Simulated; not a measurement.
Molecular dynamics on a 2×2×1 supercell (16 atoms) of CdHgTe2 (ordering on zincblende), relaxed with r2SCAN. Forces come from PBEsol in a plane-wave code: a Nosé-Hoover thermostat at fixed volume, 300 K, steps of 3 fs. Classical nuclei, no spin polarisation; a few dozen steps show the first response, not equilibrium. The structure comes from a prototype and may be hypothetical.

```yaml
crystal:
  lattice:
    - [9.2966414085, 0.0, 0.0]
    - [0.0, 9.2966414085, 0.0]
    - [0.0, 0.0, 6.5494635304]
  atoms:
    - { symbol: Cd, position: [0.0, 0.0, 0.0] }
    - { symbol: Te, position: [0.0, 0.25, 0.2488625336] }
    - { symbol: Hg, position: [0.25, 0.25, 0.5] }
    - { symbol: Te, position: [0.25, 0.0, 0.7511374664] }
    - { symbol: Cd, position: [0.0, 0.5, 0.0] }
    - { symbol: Te, position: [0.0, 0.75, 0.2488625336] }
    - { symbol: Hg, position: [0.25, 0.75, 0.5] }
    - { symbol: Te, position: [0.25, 0.5, 0.7511374664] }
    - { symbol: Cd, position: [0.5, 0.0, 0.0] }
    - { symbol: Te, position: [0.5, 0.25, 0.2488625336] }
    - { symbol: Hg, position: [0.75, 0.25, 0.5] }
    - { symbol: Te, position: [0.75, 0.0, 0.7511374664] }
    - { symbol: Cd, position: [0.5, 0.5, 0.0] }
    - { symbol: Te, position: [0.5, 0.75, 0.2488625336] }
    - { symbol: Hg, position: [0.75, 0.75, 0.5] }
    - { symbol: Te, position: [0.75, 0.5, 0.7511374664] }
kpoints:
  mp_grid: { grid: [2, 2, 2] }
hamiltonian:
  xc: pbesol
scf:
  occupations: { method: fermi_dirac, width: 0.026 }
md:
  ensemble: nvt_nose_hoover
  temperature: 300
  timestep: 3.0
  n_steps: 30
  initial_velocities: maxwell_boltzmann
  seed: 830
```

Run as `dft run input.yaml --threads 4 --pin off --max-ram 3686MiB --backend cpu --events-out ev --progress --plain --runs-dir out`. Wall time 6.3 min on 4 threads of AMD EPYC (Zen 3), with other jobs on the host, load about 0.9 per core; peak host memory 2.6 GiB.

Task: How do temperature and energy develop?

Result: The temperature starts at 300 K, is lowest at step 22 (103 K, 66 fs) and ends at 164 K. The thermostat hasn't had time to restore it. The atoms start on their lattice sites with kinetic energy alone, so much of it first passes into potential energy. By the last step the atoms have moved 0.14 Å in the root mean square, the drift of the whole cell taken out, 0.21 Å at most.
```csv
step,t (fs),T (K),free energy F from step 0 (meV/atom),kinetic energy (meV/atom),largest force (eV/Å)
0,0,300,0.0,36.4,0.00
1,3,299,0.1,36.2,0.07
2,6,296,0.5,35.9,0.14
3,9,291,1.1,35.2,0.21
4,12,284,2.0,34.4,0.29
5,15,275,3.0,33.3,0.36
6,18,265,4.3,32.1,0.44
7,21,253,5.7,30.7,0.51
8,24,240,7.3,29.1,0.59
9,27,227,9.0,27.4,0.66
10,30,212,10.8,25.7,0.73
11,33,198,12.6,24.0,0.80
12,36,183,14.4,22.2,0.86
13,39,169,16.2,20.5,0.92
14,42,156,17.9,18.9,0.97
15,45,144,19.5,17.4,1.01
16,48,133,20.9,16.1,1.05
17,51,123,22.2,14.9,1.07
18,54,115,23.3,14.0,1.08
19,57,109,24.1,13.3,1.09
20,60,105,24.8,12.8,1.08
21,63,103,25.2,12.5,1.07
22,66,103,25.3,12.5,1.04
23,69,105,25.3,12.8,1.01
24,72,109,25.0,13.2,0.96
25,75,115,24.6,13.9,0.91
26,78,122,24.0,14.8,0.86
27,81,131,23.2,15.9,0.85
28,84,141,22.4,17.1,0.84
29,87,152,21.4,18.4,0.82
30,90,164,20.4,19.9,0.80
```

Positions (Å) and forces (eV/Å) at step 30:
```
Cd  -0.064   0.049   0.147     0.279  -0.550  -0.007
Te  -0.082   2.336   1.638     0.300   0.169   0.322
Hg   2.354   2.322   3.259    -0.082  -0.203  -0.070
Te   2.327   0.017   5.048    -0.203   0.057  -0.386
Cd   0.098   4.603  -0.047    -0.057  -0.054   0.088
Te  -0.147   6.827   1.632     0.551   0.580   0.075
Hg   2.356   7.072   3.253    -0.399  -0.004   0.079
Te   2.316   4.643   4.847     0.511   0.126   0.107
Cd   4.764   0.013  -0.133    -0.034   0.121   0.102
Te   4.749   2.253   1.642    -0.442   0.120  -0.092
Hg   6.920   2.303   3.375     0.209   0.227   0.199
Te   7.093  -0.084   4.901    -0.168   0.335  -0.077
Cd   4.748   4.550  -0.013    -0.281   0.246   0.030
Te   4.550   7.073   1.541     0.250  -0.538   0.064
Hg   6.840   6.979   3.237    -0.138  -0.074  -0.266
Te   7.055   4.766   4.950    -0.298  -0.558  -0.168
```
